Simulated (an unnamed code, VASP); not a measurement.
# MgC62: VASP beside the unnamed code, part 2 of 2

Wanted: the spread between two codes on one cell, functional and k mesh. The cell is taken from a series of runs on this material, whose earlier steps may have relaxed, scaled, displaced or heated it; both programs get it as it stands.

VASP 6.6.1 and the unnamed code.

So far: Set-up; the unnamed code: single point, HSE06.

In doubt: the hybrid run may have settled on a false gap or state (step 2), so the values of those runs are not to be relied on; a hybrid run on one k-point (step 2), which bears on gaps, levels and energies.

**3. VASP: single point, HSE06**

Level of this step: HSE06, spin-polarised from a ferrimagnetic start; plane waves and PAW (C, Mg) (VASP).

The same cell, functional, mesh and smearing now go to VASP, with its own data sets.

Lines of VASP's logs that name or quote its potential files are left out.

The run reads the wave functions of an earlier VASP run, which isn't shown here.

Input file INCAR:

```
SYSTEM = MgC62
PREC = Accurate
ENCUT = 520
EDIFF = 1E-06
NELM = 100
ISMEAR = -1
SIGMA = 0.01
LREAL = Auto
ALGO = Normal
LHFCALC = .TRUE.
AEXX = 0.25
GGA = PE
HFSCREEN = 0.208
LASPH = .TRUE.
NELECT = 251
NBANDS = 169
ISPIN = 2
MAGMOM = 0 0 0 -0 0 0.01 -0 0 0.01 -0 0 0.06 0 0.01 0 -0.01 -0 0 -0.02 0.02 0.02 0.15 0.01 -0 -0.02 -0.16 0 0 0 0 0 0.01 0 -0 0 0.02 0.15 0.02 0.02 -0 0.03 -0 0 -0 0.01 0 0 -0 -0 -0.01 -0 0.01 0.01 0.01 0 0 0 -0 0.15 0.02 0.02 0.01 0.01
PRECFOCK = Fast
LORBIT = 11
LWAVE = .FALSE.
LCHARG = .FALSE.
ISIF = 2
NUPDOWN = 1
```

Input file POSCAR:

```
MgC62
1.0
    7.1076060000      0.0000000000      0.0000000000
    0.0000000000      7.1076060000      0.0000000000
    0.0000000000      0.0000000000      7.1076060000
C Mg
62 1
Direct
    0.0005852507      0.0009820914      0.9987336521
    0.9979389829      0.2505446660      0.2464966567
    0.2499321611      0.9992023952      0.2473806025
    0.2517942667      0.2516105274      0.9980952261
    0.1258322307      0.1260314028      0.1224089179
    0.1220695447      0.3728026532      0.3705101179
    0.3731164905      0.1243803576      0.3720883807
    0.3751171797      0.3758927258      0.1234375037
    0.9987975351      0.9996670238      0.4999886084
    0.0014485292      0.2516511237      0.7473526036
    0.2519992562      0.0027247542      0.7471870230
    0.2384193268      0.2426103857      0.4858033414
    0.1267491363      0.1274129893      0.6202619469
    0.1268269384      0.3770907126      0.8725628151
    0.3786208266      0.1274217080      0.8726318534
    0.9984260092      0.5011241349      0.0010255737
    0.9983161105      0.7498623020      0.2501867887
    0.2471267204      0.5018798631      0.2470067294
    0.2491572019      0.7528924743      0.0007560901
    0.1226159716      0.6257910995      0.1223619440
    0.1232765415      0.8766496452      0.3738132726
    0.3614319467      0.6350664952      0.3618847552
    0.3755162432      0.8761461007      0.1226689298
    0.9992689310      0.4996198952      0.4988999251
    0.9987727118      0.7526862144      0.7502234934
    0.2360454242      0.5156721844      0.7641644538
    0.2485746567      0.7514380310      0.4982530201
    0.1244966332      0.6260902092      0.6242133907
    0.1263348164      0.8772275901      0.8729433862
    0.3749600205      0.6264548063      0.8752742286
    0.3755407446      0.8758287349      0.6238758787
    0.4996064895      0.9995973346      0.0007246131
    0.5005043783      0.2490140357      0.2482223094
    0.7489274252      0.9988695381      0.2504586477
    0.7529393801      0.2503994012      0.0014330957
    0.6260606199      0.1231038574      0.1228068484
    0.6380748836      0.3611966159      0.3607501651
    0.8763904250      0.1232272708      0.3732501789
    0.8766713296      0.3746847839      0.1224904602
    0.4993826963      0.0008338917      0.4997302617
    0.5138742645      0.2421591044      0.7622439701
    0.7518484689      0.9993608033      0.7495952850
    0.7508797131      0.2492855670      0.4989103217
    0.6266668556      0.1248376082      0.6257073185
    0.6286087207      0.3731500023      0.8772445553
    0.8769043987      0.1261279618      0.8733499724
    0.8758113175      0.3759734953      0.6242180262
    0.5004046532      0.4998105716      0.0003355899
    0.4969632302      0.7488393782      0.2510135783
    0.7483694496      0.4984375182      0.2509982047
    0.7492666436      0.7499299980      0.0010508558
    0.6235229094      0.6241954211      0.1256266013
    0.6231520592      0.8738390613      0.3762486764
    0.8736552500      0.6241205498      0.3759529322
    0.8746497729      0.8750060840      0.1246651077
    0.5013133209      0.7517136252      0.7510949385
    0.7523696177      0.5020293031      0.7522697075
    0.7483365804      0.7488227483      0.5026279218
    0.6366633381      0.6347918394      0.6377488071
    0.6253669235      0.8767534282      0.8760788199
    0.8769377971      0.6256598598      0.8766139847
    0.8764462636      0.8761015026      0.6235413992
    0.4368533291      0.4354657996      0.5621581373
```

Input file KPOINTS:

```
Automatic mesh
0
Gamma
1 1 1
0 0 0
```

Potentials, in the order of the species: C and Mg (PBE family, release 64).

Run with:

```
> export OMP_NUM_THREADS=3
> mpirun -np 1 vasp_gam
```

Numbers of over 12 decimals in the logs are rounded to 6 here.

The program printed:

```text
[banner, memory and clock lines left out]
running    1 mpi-ranks, on    1 nodes
[...]
Offloading initialized ...    1 GPUs detected
[...]
LDA part: xc-table for (Slater+PW92), standard interpolation
 found WAVECAR, reading the header
 POSCAR, INCAR and KPOINTS ok, starting setup
[...]
reading WAVECAR
 the WAVECAR file was read successfully
 initial charge from wavefunction
 entering main loop
       N       E                     dE             d eps       ncg     rms          rms(c)
DAV:   1    -0.630873743859E+03   -0.63087E+03   -0.82139E+00   710   0.767E+00    0.408E+00
DAV:   2    -0.630893059905E+03   -0.19316E-01   -0.13920E-01   784   0.880E-01    0.245E+00
DAV:   3    -0.630875529368E+03    0.17531E-01   -0.19229E-02   784   0.330E-01    0.134E+00
DAV:   4    -0.630871114847E+03    0.44145E-02   -0.76838E-03   760   0.190E-01    0.708E-01
[...]
DAV:  36    -0.630900852431E+03   -0.17795E-05   -0.87200E-06   528   0.327E-03    0.378E-03
DAV:  37    -0.630900853492E+03   -0.10610E-05   -0.52925E-06   454   0.262E-03    0.296E-03
DAV:  38    -0.630900854126E+03   -0.63425E-06   -0.32021E-06   472   0.206E-03
   1 F= -.63090085E+03 E0= -.63090085E+03  d E =-.370655E-11  mag=     1.0000
```

Hardware: 1 × NVIDIA H100 80GB HBM3 (shared with other runs) with 1 MPI rank × 3 threads of AMD EPYC 7R13 (Zen 3), shared host.

Parts of OUTCAR (step 3):

```text
  FREE ENERGIE OF THE ION-ELECTRON SYSTEM (eV)
  ---------------------------------------------------
  free  energy   TOTEN  =      -630.9008541262 eV

  energy  without entropy=     -630.9008541262  energy(sigma->0) =     -630.90085413

 magnetization (x)
# of ion       s       p       d       tot
------------------------------------------
    1       -0.000   0.001   0.000   0.001
    2       -0.000   0.006   0.000   0.006
    3        0.000   0.002   0.000   0.002
    4       -0.000  -0.004   0.000  -0.004
    5        0.000   0.002   0.000   0.002
    6        0.000   0.007   0.000   0.007
    7       -0.000  -0.002   0.000  -0.002
    8        0.000   0.005   0.000   0.005
    9        0.001   0.014   0.000   0.015
   10       -0.000  -0.003   0.000  -0.003
   11       -0.000   0.003   0.000   0.003
   12        0.007   0.070   0.000   0.077
   13       -0.000   0.002   0.000   0.001
[...]
--------------------------------------------------
tot          0.046   0.641   0.027   0.713

[... 1 further part left out ...]
```

The k-mesh is coarse for exact exchange; levels may shift by about 0.1 eV on a finer one.

**4. Differences**

Known differences besides the potentials themselves: exact exchange at q = 0 is treated differently, which shows on coarse meshes; VASP keeps PBE cores, the unnamed code makes them for the functional; the cutoff is 420 eV in the unnamed code and 520 eV in VASP (PREC = Accurate, projectors in real space); VASP takes a coarser grid for exact exchange (PRECFOCK = Fast); site moments are counted in spheres of each program's own size. Total energies have different zeros and are not compared.

The two programs side by side:

| quantity | unnamed code | VASP | difference |
| --- | --- | --- | --- |
| total moment, fixed by the input (μB) | 1.00 | 1.00 | 0.00 |
| moment on C26 (μB) | -0.16 | -0.20 | +0.05 |
| moment on C59 (μB) | 0.15 | 0.20 | -0.05 |
| moment on C22 (μB) | 0.15 | 0.19 | -0.05 |
| moment on C37 (μB) | 0.15 | 0.19 | -0.04 |
| moment on C12 (μB) | 0.06 | 0.08 | -0.02 |

Forces on 9 of the 63 atoms, those with the largest forces and the largest differences (eV/Å; atoms numbered as in POSCAR):

| atom | unnamed code x, y, z | VASP x, y, z |
| --- | --- | --- |
| C6 | 0.079, 0.221, 0.092 | 0.088, 0.251, 0.097 |
| C12 | -0.063, -0.325, -0.106 | -0.077, -0.347, -0.104 |
| C22 | -0.006, 0.151, 0.113 | -0.004, 0.168, 0.109 |
| C26 | 0.162, -0.082, -0.266 | 0.170, -0.100, -0.276 |
| C28 | -0.076, 0.085, 0.185 | -0.070, 0.081, 0.178 |
| C41 | -0.029, -0.201, -0.166 | -0.030, -0.226, -0.151 |
| C45 | -0.027, 0.140, -0.004 | -0.035, 0.169, -0.014 |
| C59 | 0.009, 0.184, 0.022 | 0.011, 0.191, 0.021 |
| Mg63 | -0.007, 0.055, 0.055 | 0.002, 0.082, 0.045 |

The forces differ by 8.6 meV/Å r.m.s., which is 11.8 % of the r.m.s. force of 0.073 eV/Å (both taken over all components). The cell carries a charge of -1 e against a uniform background, so its pressure also hangs on how the neutralising background is counted, and in a defect's cell a gap may be the spacing between its levels.

**5. Summary of results**

```yaml
r_m_s_force_difference_single_point_hse06: 8.6 meV/Å
```

**Reading.** The r.m.s. force difference is 8.6 meV/Å (single point, HSE06), within the 12 meV/Å picked in this series as the mark of a large difference. The data sets hold unlike numbers of valence electrons (259 in the unnamed code and 251 in VASP), so part of the differences may come from the potentials. Such differences can come from data sets, numerical settings and the points named under the comparisons, not from the functional's error against experiment.

[Lines on the potential files, build, host, timing and source positions are cut from VASP's logs without a mark.]

[Logs are printed without paths, hosts, clocks, repeated set-up lines and the standing remarks that a program may print on its own settings, such as how far it seeks lower states.]

[Hosts, paths, dates, database ids (printed as entryN), source tags and the programs' standing remarks are cut or masked in the printed files.]

[VASP runs that did not converge can be left out without a line of their own.]
